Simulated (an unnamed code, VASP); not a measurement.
# Two plane-wave programs on ZrS

```
Zr S
1.0
     0.00000    2.11741    2.11741
     2.11741    0.00000    2.11741
     2.11741    2.11741    0.00000
Zr S
1 1
Direct
  0.00000 0.00000 0.00000
  0.25000 0.25000 0.25000
```

Change from the starting cell: volume scaled by 0.4, norm-conserving files.

Alike in both runs: task single point; functional PBE; k mesh 13 × 13 × 13; occupations fermi-dirac, width 0.05 eV; no spin polarisation.

```csv
,VASP,unnamed code
version,VASP 6.6.1,unnamed code
potentials or method,"VASP PAW PBE potentials, release 64 (Zr_sv, S)","norm-conserving pseudopotentials, scalar-relativistic"
plane-wave cutoff (eV),520,898
valence electrons in the cell,18,18
```

|  | VASP | unnamed code | unnamed code less VASP |
| --- | --- | --- | --- |
| pressure (GPa) | 452.1 | 456.9 | +4.82 |

Caveats: the cell as given lies far from equilibrium; so large a pressure means that the cell lies far from this level's equilibrium, or that cutoff or potentials fall short (VASP).

Cost of the runs:

|  | VASP | unnamed code |
| --- | --- | --- |
| wall time | not given | 6.8 s |
| run on | 1 core | 1 thread |
| processor | Intel Xeon Platinum 8488C (Sapphire Rapids) | Arm Neoverse V1 |
| launch command | `mpirun -np 1 vasp_std > vasp.out` | `dft run input.yaml --threads 1 --pin off --max-ram 2048MiB --backend cpu --events-out ev --progress --plain --runs-dir out` |

Each time is that of a single run on a shared host, so it is rough. A time includes anything else that the run computed. The unnamed code was a development build.
